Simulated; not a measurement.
An input:

```yaml
crystal:
  lattice:
    - [0.0, 4.0312487769, 4.0312487769]
    - [4.0312487769, 0.0, 4.0312487769]
    - [4.0312487769, 4.0312487769, 0.0]
  atoms:
    - { symbol: Cs, position: [0.0, 0.0, 0.0] }
hamiltonian:
  xc: rpbe
  pseudopotentials:
    kind: paw
    paw:
      Cs: "pseudopotentials/Cs.paw"
basis:
  ecutwfc: 420
  fft_grid_basis: typed
kpoints:
  mp_grid: { grid: [11, 11, 11], shift: [0, 0, 0] }
magnetization:
  spin_polarized: false
scf:
  occupations: { method: fermi_dirac, width: 0.1 }
```

and its output:

```
Engine: dft, aarch64-unknown-linux-gnu
Pseudopotentials: kind: paw
Pseudopotential: Cs, paw, valence charge 9, recommended cutoff 420 eV (normal) 
Functional definition: RPBE
  parameter kappa = 0.804
  parameter beta = 0.06672455060314922
  exchange = rpbe_x(kappa = kappa, mu = beta*pi^2/3)
  correlation = pbe_c(beta = beta)
Crystal: 1 atoms, lattice volume = 131.023 Å³
Basis set: ecut = 420 eV, 2637 PW (Γ)
Bands: 9, of which v1, the nominal top of the filled ones, is band 5 counted from 1 (4 counted from 0)
Symmetry: 48 space group operations
Space group: Fm-3m (ITA 225), of the structure as read, at distance tolerance 5.1e-5 Å
k-points: 56 of 1331
Non-local potential: Cs, projectors of the file, l = 0: 3, l = 1: 2, l = 2: 2, l = 3: 2
PAW form: soft (Blöchl's): semilocal exchange-correlation on the pseudo side does not see the compensation charge
PAW frozen core: Cs, regenerated for the run's functional, and the local potential with it (the file was generated under x = pbe(κ = 0.804, μ = 0.2195149727645171), c = pbe(β = 0.06672455060314922))
PAW one-centre angular grid: Cs, 194 points (default); XC on 64 Gauss nodes
Initial density: superposition of atomic densities (neutral atoms: chi_scale 0, normalization atom), corrected by the library's trained network
Initial wavefunctions: pseudopotential atomic-orbital guess
Functional: x = rpbe, c = pbe(β = 0.06672455060314922)
SCF iter   1: F=—  HF=-5680.443285 eV  |F-HF|=—  |Δ(HF+E_count)|=         —  Δρ=8.88e-4  dr2=8.27e-4  ethr=1.77e-3  ⟨swp⟩=6.1  Hψ=4207  notcnv=0
SCF iter   2: F=—  HF=-5680.444305 eV  |F-HF|=—  |Δ(HF+E_count)|=   1.02e-3  Δρ=5.37e-4  dr2=3.89e-4  ethr=9.19e-6  ⟨swp⟩=2.4  Hψ=1227  notcnv=0
SCF iter   3: F=—  HF=-5680.444913 eV  |F-HF|=—  |Δ(HF+E_count)|=   6.08e-4  Δρ=1.01e-4  dr2=4.98e-5  ethr=4.33e-6  ⟨swp⟩=2.9  Hψ=765  notcnv=0
SCF iter   4: F=—  HF=-5680.444950 eV  |F-HF|=—  |Δ(HF+E_count)|=   3.65e-5  Δρ=5.02e-5  dr2=1.17e-5  ethr=5.54e-7  ⟨swp⟩=1.7  Hψ=544  notcnv=0
SCF iter   5: F=—  HF=-5680.444955 eV  |F-HF|=—  |Δ(HF+E_count)|=   5.52e-6  Δρ=1.26e-5  dr2=6.81e-7  ethr=1.30e-7  ⟨swp⟩=1.7  Hψ=545  notcnv=0
SCF iter   6: F=-5680.444956 eV  HF=-5680.444956 eV  |F-HF|=6.85e-8  |Δ(HF+E_count)|=   4.67e-7  Δρ=3.80e-6  dr2=2.37e-8  ethr=1.11e-9  ⟨swp⟩=1.4  Hψ=1521  notcnv=0
SCF 1 converged in 6 iterations: F = -5680.444956 eV  dr2 = 2.37e-8
SCF converged after 6 iterations
Free energy (F): -5680.444956 eV
Harris-Foulkes:  -5680.444956 eV  (|F-HF|=6.85e-8)
Internal energy: -5680.403755 eV  (E = F + TS)
E sigma→0 (E₀):  -5680.424355 eV
Entropy (-TS):   -0.041200 eV (-41.200 meV/atom)
Fermi energy:    1.836118 eV
--- Per-component energies (eV) ---
  E_band       = -96.717628
  E_kinetic    = 140.751658
  E_local      = -417.563108  (includes V_loc(G=0)·N_el)
  E_nonlocal   = 29.630670
  E_hartree    = 147.553907
  E_xc         = -173.404983
  E_vxc        = -124.466643  (∫ρ·V_xc dr)
  E_paw        = -5075.681798  (= ΣΔE_a)
  E_vpaw       = -20.178220  (= ΣTr[D̂ρ^β])
  E_aug_tail   = -0.000001  (compensation charges beyond the density's cutoff)
  E_ewald      = -331.637401
  E_core_change = -0.052699  (= ΣΔE_core)
  E_smearing   = -0.041200  (= −TS)
  E_closure    = 0.000000  (closes the sum)
  Σ components = -5680.444956   (vs F -5680.444956, Δ=0.00e0)
```

Command:

```sh
dft run input.yaml --threads 2 --pin off --max-ram 5120MiB --backend cpu --events-out ev --progress --plain --runs-dir out
```

On 2 threads of Arm Neoverse V2 (shared host) this took about 1.7 s of wall time and 3 s of CPU time, with 0.37 GiB at the peak.
